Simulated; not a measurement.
All numbers below come from an electronic-structure code, DFT PBE, scalar-relativistic, plane waves, PAW. All cells share a 420 eV cutoff and Γ-centred k meshes spaced at most about 0.3 Å⁻¹ (about 0.25 or finer for metals, 2π included). No spin polarisation.

Temperature and zero-point effects are left out.

**Question.** Order these relaxed structures of La6YO by energy, lowest first, with the energy over the lowest of them.
A.

Space group R-3:H (No. 148). a = 9.960 Å, b = 9.960 Å, c = 9.101 Å, α = 90.00°, β = 90.00°, γ = 120.00°
```csv
atom,site,symmetry,x,y,z
La,18f,1,0.2260,0.0422,0.3383
Y,3a,-3.,0.0000,0.0000,0.0000
O,3b,-3.,0.0000,0.0000,0.5000
```

B.

Space group P-3m1 (No. 164). a = 3.744 Å, b = 3.744 Å, c = 21.403 Å, α = 90.00°, β = 90.00°, γ = 120.00°
```json
{"atom": "La", "site": "2d", "symmetry": "3m.", "x": "0.6667", "y": "0.3333", "z": "0.5654"}
{"atom": "La", "site": "2d", "symmetry": "3m.", "x": "0.3333", "y": "0.6667", "z": "0.1387"}
{"atom": "La", "site": "2c", "symmetry": "3m.", "x": "0.0000", "y": "0.0000", "z": "0.2790"}
{"atom": "Y", "site": "1a", "symmetry": "-3m.", "x": "0.0000", "y": "0.0000", "z": "0.0000"}
{"atom": "O", "site": "1b", "symmetry": "-3m.", "x": "0.0000", "y": "0.0000", "z": "0.5000"}
```

**Answer.** A (0 meV/atom), B (28 meV/atom). Counting La or Y atoms around O (for each partner element, those within 1.25 times its shortest distance or 1.15 times the sum of covalent radii, where it is the nearest in units of that sum or under 1.3): A has O 6; B has O 6. Both come from invented guesses.

The k mesh leaves some 4 meV/atom of noise in the energy of each metallic cell. A magnetic state wasn't ruled out in cells without spin, among them R-3, P-3m1. Cells relaxed within their symmetry can be saddle points. Some structure types and database cells were kept out of the candidates from the start, so a known form may be missing.
